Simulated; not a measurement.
Energy ranking of Ho3Hf structures

Computed with DFT PBE, scalar-relativistic, plane waves, PAW, and for the lanthanide a 4f-in-core norm-conserving potential. All cells share a 690 eV cutoff and Γ-centred k meshes spaced at most about 0.3 Å⁻¹ (about 0.25 or finer for metals, 2π included). No spin polarisation.

The zero of energy is the elements' standard structures at the same level; no fitted shifts are applied.

These are static total energies at zero pressure. Larger cells and other orderings weren't all tried, so the list isn't exhaustive. These runs have no spin–orbit coupling, which can matter for Hf.

Invented guesses were relaxed alike, and ends that match in structure were merged. ΔE counts from the first row. Coordination counts all near atoms (those within 1.25 times the shortest distance at each site; a plus sign parts nearer from farther groups). The ends were matched against large subsets of the Crystallography Open Database and the Materials Project, so a missing match doesn't prove that a structure is unreported.

```csv
#,reached from,type and space group,atoms,Å³/atom,coordination,ΔE (meV/atom),gap on mesh (eV),in databases
1,YbPd3 type (Pm-3m),"Cu3Au (L1_2), Pm-3m (No. 221)",4,27.7,"Ho 12, Hf 12",0,0.00,no match
2,random cell,"BiF3 (D0_3), Fm-3m (No. 225)",4,28.0,"Ho 8+6, Hf 8+6",151,0.00,no match
3,Nb3Ga type (Pm-3n),"A15, Pm-3n (No. 223)",8,28.8,"Ho 2+12, Hf 12",269,0.00,no match
4,random cell,"ReO3, Pm-3m (No. 221)",4,44.7,"Ho 2, Hf 6",991,0.00,no match
```

The lowest: Space group Pm-3m (No. 221), cubic, a = 4.802 Å. Ho is surrounded by 4 Hf at 3.40 Å and 8 Ho at 3.40 Å; Hf is surrounded by 12 Ho at 3.40 Å. Its energy over the elements is +0.11 eV/atom. A positive value: parting into the elements would lower its energy. An observed structure of this formula, if there is one, may be missing.

```
Ho Hf
1.0
     4.80219    0.00000    0.00000
     0.00000    4.80219    0.00000
     0.00000    0.00000    4.80219
Ho Hf
3 1
Direct
  0.00000 0.50000 0.50000
  0.50000 0.00000 0.50000
  0.50000 0.50000 0.00000
  0.00000 0.00000 0.00000
```

The second: Space group Fm-3m (No. 225), cubic, a = 7.651 Å. Ho on a site of symmetry -43m has 4 Hf at 3.31 Å, 4 Ho at 3.31 Å and 6 Ho at 3.83 Å; Ho on a site of symmetry m-3m has 8 Ho at 3.31 Å and 6 Hf at 3.83 Å; around Hf lie 8 Ho at 3.31 Å and 6 Ho at 3.83 Å. Counting all near atoms, the first has Ho 12, Hf 12 and the second has Ho 8+6, Hf 8+6. Cells relaxed within their symmetry can be saddle points.

```
CELL_PARAMETERS angstrom
0.00000 3.82567 3.82567
3.82567 0.00000 3.82567
3.82567 3.82567 0.00000
ATOMIC_POSITIONS crystal
Ho 0.25000 0.25000 0.25000
Ho 0.75000 0.75000 0.75000
Ho 0.50000 0.50000 0.50000
Hf 0.00000 0.00000 0.00000
```

Some structure types and database cells were kept out of the candidates from the start, so a known form may be missing.

The lanthanide is trivalent by construction, without f bands, f moments or other valences. The reference runs of the other elements, and any phases without the lanthanide, used 420 eV, which shifts energies against them by under 10 meV/atom. The lanthanide's reference is the lowest of its hcp, dhcp and fcc cells.
